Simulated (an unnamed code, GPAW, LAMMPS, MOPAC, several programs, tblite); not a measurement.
**Many methods on one cell: SiO2 (1T monolayer)**

SiO2 as a 1T monolayer, relaxed with r2SCAN in the unnamed code, was computed with several methods. The sheet's in-plane cell has a = 2.672 Å, b = 2.672 Å (γ = 120.0°), and its outermost atoms lie 1.81 Å apart along the normal. Around Si lie 6 O at 1.79 Å; around O lie 3 Si at 1.79 Å. The structure was generated, not taken from experiment, and needn't be the ground state; spin polarisation is off.

```cif
data_structure
_symmetry_space_group_name_H-M 'P 1'
_symmetry_Int_Tables_number 1
_cell_length_a 2.6724
_cell_length_b 2.6724
_cell_length_c 27.8288
_cell_angle_alpha 90.000
_cell_angle_beta 90.000
_cell_angle_gamma 120.000
_cell_volume 172.12
loop_
_atom_site_label
_atom_site_type_symbol
_atom_site_fract_x
_atom_site_fract_y
_atom_site_fract_z
_atom_site_occupancy
Si1 Si 0.00000 0.00000 0.32341 1
O1 O 0.33333 0.66667 0.35584 1
O2 O 0.66667 0.33333 0.29097 1
```
The sheet repeats along a and b alone.

Gaps and times are for a single point on this cell. Times are rough, from shared hosts (Intel Xeon Platinum 8259CL CPU @ 2.50GHz), and each method has its own mesh and cell size. PM6 (MOPAC), PM7 (MOPAC), GFN1-xTB (tblite), GFN2-xTB (tblite) treat a cluster of cells at its zone centre, which samples few k points: where these miss a band edge, the gap comes out too large for that reason alone. Gaps from k meshes are read at a limited set of points (mesh, symmetry points, PBE's band edges), so each method's own least gap may be somewhat smaller. Force fields have no electrons; where one was fitted to this phase, its volume and modulus reflect the fit. xTB and the PM methods were fitted mostly to molecules, and can miss a solid's gap by electronvolts. Minimal bases can be far off for gaps. d marks a direct gap, i an indirect one (no mark: not told apart), a dash a value that wasn't computed or didn't pass its checks.

```json
{"method": "SiO.tersoff (LAMMPS)", "kind": "force field", "gap (eV)": "–", "atoms computed": "3", "processor time": "–"}
{"method": "SiO.1997.vashishta (LAMMPS)", "kind": "force field", "gap (eV)": "–", "atoms computed": "3", "processor time": "–"}
{"method": "light PBE (260 eV and a coarse mesh)", "kind": "light plane-wave", "gap (eV)": "6.74 i", "atoms computed": "3", "processor time": "1.6 s"}
{"method": "GFN1-xTB (tblite)", "kind": "tight binding", "gap (eV)": "6.62", "atoms computed": "48", "processor time": "–"}
{"method": "PM6 (MOPAC)", "kind": "semi-empirical", "gap (eV)": "8.63", "atoms computed": "48", "processor time": "–"}
{"method": "PM7 (MOPAC)", "kind": "semi-empirical", "gap (eV)": "8.94", "atoms computed": "48", "processor time": "–"}
{"method": "GFN2-xTB (tblite)", "kind": "tight binding", "gap (eV)": "8.95", "atoms computed": "48", "processor time": "–"}
{"method": "PBE/single zeta (GPAW)", "kind": "small basis", "gap (eV)": "5.74 i", "atoms computed": "3", "processor time": "–"}
{"method": "PBE", "kind": "semilocal", "gap (eV)": "6.95 i", "atoms computed": "3", "processor time": "5.3 s"}
{"method": "r2SCAN", "kind": "semilocal", "gap (eV)": "7.91 i", "atoms computed": "3", "processor time": "14 s"}
```

Against r2SCAN (7.91 eV) and with closed or daggered gaps left aside, the nearest gap at the points sampled is that of PM6 (MOPAC) (+0.72 eV) and the farthest that of PBE/single zeta (GPAW) (-2.17 eV). r2SCAN is only a yardstick of convenience: semilocal gaps usually lie below measured ones, which GLLB-SC and hybrids aim to mend.

Runs without a result: GLLB-SC (GPAW) (single point).

Relaxed on its own, the cell leaves this structure with SiO.tersoff (LAMMPS), SiO.1997.vashishta (LAMMPS), so no volume is listed.
